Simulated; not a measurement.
Molecular dynamics on a 2×2×3 supercell (24 atoms) of BP (CsCl type), relaxed with r2SCAN. Forces come from PBEsol: constant energy and volume (NVE), velocities drawn at 1700 K, steps of 2 fs. Classical nuclei, no spin polarisation; a few dozen steps show the first response, not equilibrium. The structure comes from a prototype and may be hypothetical.

```yaml
crystal:
  lattice:
    - [5.4161052877, 0.0, 0.0]
    - [0.0, 5.4161052877, 0.0]
    - [0.0, 0.0, 8.1241579315]
  atoms:
    - { symbol: B, position: [0.0, 0.0, 0.0] }
    - { symbol: P, position: [0.25, 0.25, 0.1666666667] }
    - { symbol: B, position: [0.0, 0.0, 0.3333333333] }
    - { symbol: P, position: [0.25, 0.25, 0.5] }
    - { symbol: B, position: [0.0, 0.0, 0.6666666667] }
    - { symbol: P, position: [0.25, 0.25, 0.8333333333] }
    - { symbol: B, position: [0.0, 0.5, 0.0] }
    - { symbol: P, position: [0.25, 0.75, 0.1666666667] }
    - { symbol: B, position: [0.0, 0.5, 0.3333333333] }
    - { symbol: P, position: [0.25, 0.75, 0.5] }
    - { symbol: B, position: [0.0, 0.5, 0.6666666667] }
    - { symbol: P, position: [0.25, 0.75, 0.8333333333] }
    - { symbol: B, position: [0.5, 0.0, 0.0] }
    - { symbol: P, position: [0.75, 0.25, 0.1666666667] }
    - { symbol: B, position: [0.5, 0.0, 0.3333333333] }
    - { symbol: P, position: [0.75, 0.25, 0.5] }
    - { symbol: B, position: [0.5, 0.0, 0.6666666667] }
    - { symbol: P, position: [0.75, 0.25, 0.8333333333] }
    - { symbol: B, position: [0.5, 0.5, 0.0] }
    - { symbol: P, position: [0.75, 0.75, 0.1666666667] }
    - { symbol: B, position: [0.5, 0.5, 0.3333333333] }
    - { symbol: P, position: [0.75, 0.75, 0.5] }
    - { symbol: B, position: [0.5, 0.5, 0.6666666667] }
    - { symbol: P, position: [0.75, 0.75, 0.8333333333] }
kpoints:
  mp_grid: { grid: [2, 2, 2] }
hamiltonian:
  xc: pbesol
scf:
  occupations: { method: fermi_dirac, width: 0.146 }
md:
  ensemble: nve
  temperature: 1700
  timestep: 2.0
  n_steps: 30
  initial_velocities: maxwell_boltzmann
  seed: 2089
```

Run as `dft run input.yaml --threads 4 --pin off --max-ram 3686MiB --backend cpu --events-out ev --progress --plain --runs-dir out`. It took 2.1 min on 4 threads of Intel(R) Xeon(R) Processor @ 2.50GHz (Skylake/Cascade Lake), with other jobs on the host, load about 0.9 per core; peak host memory 0.84 GiB.

Q: How do temperature and energy develop?

A: The temperature starts at 1700 K, is lowest at step 8 (1689 K, 16 fs) and ends at 4431 K. The free energy ends below that of the starting lattice, which is therefore no minimum: the cell is distorting and heats up. The conserved energy stays within 2.06 meV an atom. By the last step the atoms have moved 0.78 Å in the root mean square, the drift of the whole cell taken out, 1.15 Å at most.

| step | t (fs) | T (K) | free energy F from step 0 (meV/atom) | kinetic energy (meV/atom) | largest force (eV/Å) |
| --- | --- | --- | --- | --- | --- |
| 0 | 0 | 1700 | 0.0 | 210.6 | 0.00 |
| 1 | 2 | 1705 | -0.7 | 211.2 | 0.22 |
| 2 | 4 | 1721 | -2.6 | 213.2 | 0.43 |
| 3 | 6 | 1744 | -5.5 | 216.0 | 0.62 |
| 4 | 8 | 1767 | -8.5 | 218.8 | 0.99 |
| 5 | 10 | 1775 | -9.8 | 219.9 | 2.01 |
| 6 | 12 | 1758 | -7.8 | 217.8 | 3.65 |
| 7 | 14 | 1719 | -2.6 | 212.9 | 5.71 |
| 8 | 16 | 1689 | 1.4 | 209.3 | 7.48 |
| 9 | 18 | 1721 | -2.4 | 213.2 | 8.01 |
| 10 | 20 | 1830 | -16.3 | 226.7 | 6.93 |
| 11 | 22 | 1979 | -35.2 | 245.2 | 4.90 |
| 12 | 24 | 2118 | -52.5 | 262.3 | 3.06 |
| 13 | 26 | 2224 | -65.6 | 275.5 | 3.30 |
| 14 | 28 | 2303 | -75.3 | 285.3 | 3.25 |
| 15 | 30 | 2372 | -83.7 | 293.9 | 4.63 |
| 16 | 32 | 2455 | -93.8 | 304.2 | 5.92 |
| 17 | 34 | 2580 | -109.1 | 319.6 | 6.65 |
| 18 | 36 | 2757 | -131.3 | 341.6 | 6.50 |
| 19 | 38 | 2962 | -157.3 | 367.0 | 5.63 |
| 20 | 40 | 3139 | -179.7 | 388.8 | 4.55 |
| 21 | 42 | 3229 | -191.2 | 400.0 | 4.49 |
| 22 | 44 | 3214 | -189.0 | 398.1 | 5.17 |
| 23 | 46 | 3148 | -179.9 | 390.0 | 7.69 |
| 24 | 48 | 3153 | -179.7 | 390.6 | 8.90 |
| 25 | 50 | 3315 | -200.2 | 410.7 | 8.08 |
| 26 | 52 | 3602 | -236.7 | 446.2 | 5.83 |
| 27 | 54 | 3905 | -274.7 | 483.7 | 4.92 |
| 28 | 56 | 4148 | -304.9 | 513.9 | 5.61 |
| 29 | 58 | 4322 | -326.2 | 535.4 | 6.51 |
| 30 | 60 | 4431 | -340.0 | 548.9 | 7.01 |

Positions (Å) and forces (eV/Å) at step 30:
```
B   -0.902  -0.209   0.220    -0.709  -0.516  -0.286
P    2.145   1.558   1.419    -1.466   1.627  -0.116
B   -0.498   0.104   3.572    -0.248  -1.966  -1.239
P    0.851   1.020   4.241    -0.068   3.604  -0.595
B    0.855  -0.208   5.512    -0.140  -2.374   2.789
P    1.280   1.419   6.903    -2.530  -5.835   2.940
B    0.778   2.713   0.255     0.287  -1.038   1.501
P    0.951   5.078   1.332    -0.195  -0.450   0.605
B    0.037   3.374   1.829    -0.335  -0.764  -0.321
P    2.063   3.847   4.216    -1.443  -0.508   4.165
B   -0.374   2.269   5.330     2.516  -0.079  -1.267
P    1.306   3.596   6.793    -0.097   4.890   0.808
B    1.903  -0.187  -0.310     0.556   0.300  -0.743
P    4.281   1.369   1.190     1.402   0.256  -0.526
B    2.258  -0.814   2.663     1.291   2.917  -2.143
P    3.292   0.838   3.483    -0.095  -2.690   2.504
B    3.332   0.311   5.533    -1.343   1.566  -1.926
P    3.821   2.071   6.617    -1.606  -0.178  -1.245
B    3.186   2.803   0.120    -0.581  -0.792   1.318
P    3.655   3.951   1.571     0.453   0.325  -2.155
B    2.671   2.470   3.264    -0.077  -0.158  -2.712
P    4.934   3.655   4.117     0.908   0.091  -2.685
B    2.061   2.339   5.626     1.858   1.406  -0.989
P    4.245   4.544   6.473     1.663   0.367   2.316
```

Overlapping bands make a metal at that level, for which these meshes are coarse; small forces, stresses and energy differences are uncertain. A small overlap in a semilocal functional can be an artefact that a hybrid or GW lifts.
